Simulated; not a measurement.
## Structure search for Al3SiNi

Level of theory: DFT PBE, scalar-relativistic, plane waves, PAW. Settings: cutoff 420 eV, Γ-centred meshes spaced at most about 0.3 Å⁻¹, and about 0.25 Å⁻¹ or finer for metals (2π included), Gaussian smearing. No spin polarisation.

The zero of energy is the elements' standard structures at the same level; no fitted shifts are applied.

All energies are static (0 K, no zero-point motion). The comparison covers the computed candidates alone.

Invented guesses were relaxed alike, and ends that match in structure were merged. ΔE counts from the first row. Coordination counts Al or Ni atoms around Si (for each partner element, those within 1.25 times its shortest distance or 1.15 times the sum of covalent radii, where it is the nearest in units of that sum or under 1.3; the shortest distance is added where it is long for a bond). The ends were matched against large subsets of the Crystallography Open Database and the Materials Project, so a missing match doesn't prove that a structure is unreported.

```
#         reached from             type and space group  atoms  Å³/atom      coordination  ΔE (meV/atom)  gap on mesh (eV)  in databases
1          random cell                    P4mm (No. 99)      5     17.8              Si 9              0              0.00      no match
2  Mn3PtN type (Pm-3m)  antiperovskite, Pm-3m (No. 221)      5     17.9  Si 12 from 3.2 Å             69              0.00      no match
3          random cell  antiperovskite, Pm-3m (No. 221)      5     20.7              Si 6            771              0.00      no match
```

The lowest: Space group P4mm (No. 99), tetragonal, a = 3.784 Å, c = 6.223 Å. Al on a site of symmetry 2mm is surrounded by 2 Ni at 2.44 Å, 2 Si at 2.66 Å and 6 Al at 2.68–2.71 Å; Al on a site of symmetry 4mm is surrounded by 1 Si at 2.42 Å and 4 Al at 2.71 Å; Si is surrounded by 1 Al at 2.42 Å, 4 Al at 2.66 Å and 4 Ni at 2.70 Å; Ni is surrounded by 4 Al at 2.44 Å and 4 Si at 2.70 Å. Its energy over the elements is +0.11 eV/atom. A positive value: parting into the elements would lower its energy. An observed structure of this formula, if there is one, may be missing.

```
CELL_PARAMETERS angstrom
3.78429 0.00000 0.00000
0.00000 3.78429 0.00000
0.00000 0.00000 6.22265
ATOMIC_POSITIONS crystal
Al 0.50000 0.00000 0.66232
Al 0.00000 0.50000 0.66232
Al 0.50000 0.50000 0.35119
Si 0.50000 0.50000 0.96277
Ni 0.00000 0.00000 0.91029
```

The second: Space group Pm-3m (No. 221), cubic, a = 4.470 Å. Al is surrounded by 2 Ni at 2.23 Å, 4 Si at 3.16 Å and 8 Al at 3.16 Å; Si is surrounded by 12 Al at 3.16 Å; around Ni lie 6 Al at 2.23 Å. Counting Al or Ni atoms around Si, the first has Si 9 and the second has Si 12 from 3.2 Å. Cells relaxed within their symmetry can be saddle points.

Space group Pm-3m (No. 221). a = 4.470 Å, b = 4.470 Å, c = 4.470 Å, α = 90.00°, β = 90.00°, γ = 90.00°
| atom | site | symmetry | x | y | z |
| --- | --- | --- | --- | --- | --- |
| Al | 3c | 4/mm.m | 0.0000 | 0.5000 | 0.5000 |
| Si | 1a | m-3m | 0.0000 | 0.0000 | 0.0000 |
| Ni | 1b | m-3m | 0.5000 | 0.5000 | 0.5000 |

Some types were kept out of the candidates beforehand, so the set may lack a known form.
